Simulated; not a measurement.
## Energy, volume and coordination in GaSn₄S₃

All numbers below come from DFT PBE, scalar-relativistic, plane waves, PAW. Settings: cutoff 420 eV, Γ-centred meshes spaced at most about 0.3 Å⁻¹, and about 0.25 Å⁻¹ or finer for metals (2π included), Gaussian smearing. No spin polarisation.

Temperature and zero-point effects are left out. Rows are sorted by volume; energies count from the lowest form computed. Coordination counts S atoms around Ga and Sn (those within 1.25 times the shortest such distance or 1.15 times the sum of covalent radii; a plus sign parts nearer from farther groups; the shortest distance is added where it is long for a bond; a slash parts the counts of unlike sites).

```
row    form    source  atoms                                     coordination  V (Å³/atom)  gap on mesh (eV)  ΔE (meV/atom)
  1   Pm-3m  invented      8   Ga 12 from 4.1 Å, Sn 4 from 2.9 Å/6 from 2.9 Å         24.3                 0              0
  2  P4/mmm  invented      8  Ga 8 from 4.1 Å, Sn 2 from 3.0 Å/5 from 2.9 Å/6         24.5                 0             45
  3   Pm-3m  invented      8   Ga 6 from 2.9 Å, Sn 4 from 2.9 Å/12 from 4.1 Å         24.6                 0              ?
  4      Pm  invented      8                Ga 4+4 from 3.8 Å, Sn 1+1/2+2/3+2         25.0                 0             35
  5  P4/nmm  invented     16             Ga 4 from 4.4 Å, Sn 1 from 3.2 Å/1+4         25.6                 0             13
```

The cell of row 3:

```yaml
crystal:
  lattice:
    - [5.81392, 0.00000, 0.00000]
    - [0.00000, 5.81392, 0.00000]
    - [0.00000, 0.00000, 5.81392]
  atoms:
    - { symbol: Ga, position: [0.50000, 0.50000, 0.50000] }
    - { symbol: Sn, position: [0.50000, 0.00000, 0.00000] }
    - { symbol: Sn, position: [0.00000, 0.50000, 0.00000] }
    - { symbol: Sn, position: [0.00000, 0.00000, 0.50000] }
    - { symbol: Sn, position: [0.00000, 0.00000, 0.00000] }
    - { symbol: S, position: [0.00000, 0.50000, 0.50000] }
    - { symbol: S, position: [0.50000, 0.00000, 0.50000] }
    - { symbol: S, position: [0.50000, 0.50000, 0.00000] }
```

Task: Estimate the missing energy, and say where the row ranks.

Result: 72 meV/atom, which puts it above row 2, the highest in the table. Counting S atoms around Ga and Sn, row 3 has Ga 6 from 2.9 Å, Sn 4 from 2.9 Å/12 from 4.1 Å and the lowest form (row 1) has Ga 12 from 4.1 Å, Sn 4 from 2.9 Å/6 from 2.9 Å.

An observed structure of this formula, if there is one, may be missing.

For metals, differences of a few meV/atom aren't resolved. No dispersion correction is applied, so the spacing and binding between layers, chains or molecules are poorly described (P4/nmm), and this can change margins and order among such cells. In Pm-3m at 24.3 Å³/atom, Pm, P4/mmm, Pm-3m at 24.6 Å³/atom an odd number of electrons in the primitive cell allows no gap without spin; a larger cell or a magnetic state could open one. Cells relaxed within their symmetry can be saddle points. Some candidate types were left out of the draw beforehand, so a known form may be missing.
